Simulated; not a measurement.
Band table of SbAs (checkerboard layer)

```xyz
2
Lattice="3.9083 0.0000 0.0000 0.0000 3.9083 0.0000 0.0000 0.0000 16.0000" Properties=species:S:1:pos:R:3 pbc="T T T"
As    0.0000    0.0000    8.0000
Sb    1.9541    1.9541    8.0000
```

The layer was relaxed from a prototype, whose stability wasn't tested.

Level of theory: DFT with PBE, non-relativistic, in the program; a Γ-centred 9×9×1 k mesh, Fermi–Dirac smearing of 0.02 eV, no spin polarisation. LAPW: all electrons, basis error target 1 meV/atom.

This run: no relativity.

Path points, in fractions of the reciprocal vectors: Γ (0.000, 0.000, 0.000), X (0.000, 0.500, 0.000), M (0.500, 0.500, 0.000). Levels in eV from the Fermi level; bands 19 to 26, counted from the lowest band of the run. The gap is zero.

```
# k(1/Å) point b19 b20 b21 b22 b23 b24 b25 b26
0.000 Γ -12.35 -4.20 -3.23 -2.90 -2.90 2.82 3.48 3.55
0.201 - -12.21 -5.37 -3.08 -2.73 -1.93 2.42 3.63 4.12
0.402 - -11.80 -6.97 -2.64 -2.21 -0.80 1.42 3.15 3.87
0.603 - -11.17 -8.38 -1.93 -1.39 0.20 0.22 1.47 2.66
0.804 X -10.69 -9.12 -1.07 -0.85 -0.62 0.42 1.05 1.69
1.005 - -10.57 -8.98 -2.07 -1.27 -0.99 -0.73 2.74 3.53
1.206 - -10.24 -8.54 -3.79 -3.20 -0.75 -0.43 5.14 5.66
1.407 - -9.81 -7.88 -5.08 -4.79 -0.47 -0.04 5.05 5.14
1.608 M -9.58 -7.38 -5.60 -5.60 -0.34 0.15 4.66 4.66
1.892 - -10.13 -7.77 -5.32 -3.73 -0.91 0.23 4.94 5.84
2.176 - -11.26 -7.16 -4.54 -2.10 -0.49 1.02 2.60 4.72
2.460 - -12.07 -5.76 -3.50 -2.94 -0.70 2.15 3.29 3.80
2.744 Γ -12.35 -4.20 -3.23 -2.90 -2.90 2.82 3.48 3.55
```

Timing: the run behind this (2 atoms in its input) took 77 s of wall time on 2 threads of AMD EPYC (Zen 3), with a peak memory of 0.67 GiB. The command was `dft run input.yaml --threads 2 --pin off --max-ram 4096MiB --backend cpu --events-out ev --progress --plain --runs-dir out`. The host was shared, and the program was a development build.
